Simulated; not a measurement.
The elements of this relaxed trial crystal are hidden behind letters.

```
lattice vectors (Å)
  -1.7945    1.7945   12.4529
   1.7945   -1.7945   12.4529
   1.7945    1.7945  -12.4529
fractional positions
X 0.3932 0.3932 0.0000
X 0.0000 0.0000 0.0000
X 0.6068 0.6068 0.0000
Z 0.7982 0.7982 0.0000
Z 0.2018 0.2018 0.0000
Q 0.8919 0.8919 0.0000
Q 0.5000 0.5000 0.0000
Q 0.1081 0.1081 0.0000
Q 0.7090 0.7090 0.0000
Q 0.2910 0.2910 0.0000
```

Level of theory: DFT PBE, scalar-relativistic, plane waves, PAW. Plane waves to 420 eV, a 14×14×14 mesh through Γ for the 10-atom cell and 0.10 eV Gaussian smearing; no spin polarisation.

| Item | Value |
| --- | --- |
| Space group | I4/mmm (No. 139) |
| Conventional cell | a = 3.589 Å, c = 24.906 Å |
| Volume per atom | 16.04 Å³ |
| Density | 3.63 g/cm³ |
| Energy over the elements | −0.88 eV/atom |
| Gap on the 14×14×14 mesh of the 10-atom cell | 0 eV (a metal) |

Energies are uncorrected and count from the elements' standard states at the same level.

Question: X is an s-block element of period 3, Z is a d-block element of period 4 and Q is a p-block element of period 3. Which elements are they?

Answer: X = Mg, Z = Ni, Q = S, so the formula is Mg3Ni2S5. Density times volume gives a mean mass of 3.63 × 16.04/1.6605 = 35.1 u per atom, and this set has 35.1 u. Around Mg on a site of symmetry 4mm lie 6 S at 2.54–2.66 Å; Ni has 2 S at 2.22–2.33 Å and 4 S at 2.54 Å; around S on a site of symmetry 4mm lie 1 Ni at 2.33 Å, 4 Mg at 2.54 Å and 1 Mg at 2.69 Å; 3 more sites not described. Other sets within the hints have nearly the same mass, so mass alone doesn't settle it; this one was computed.

No Hubbard U is applied to the 3d shell of Ni. Trial moments died out on the coarse mesh, so the last step has no spin; another magnetic start might hold. Symmetry constrained the relaxation, so the result can be a saddle point.

Wall time of the runs with 10 atoms in the input, where recorded: PBE single point, 41 s; PBE cell relaxation (2 runs), 4.3 to 5.7 min each. They ran on 4 threads of Intel Xeon at 2.5 GHz (Skylake/Cascade Lake). Launch command: `dft run input.yaml --threads 4 --pin off --max-ram 8192MiB --backend cpu --events-out ev --progress --plain --runs-dir out`. The times give a sense of scale, and aren't a controlled comparison. The hosts were shared, and the program was a development build.
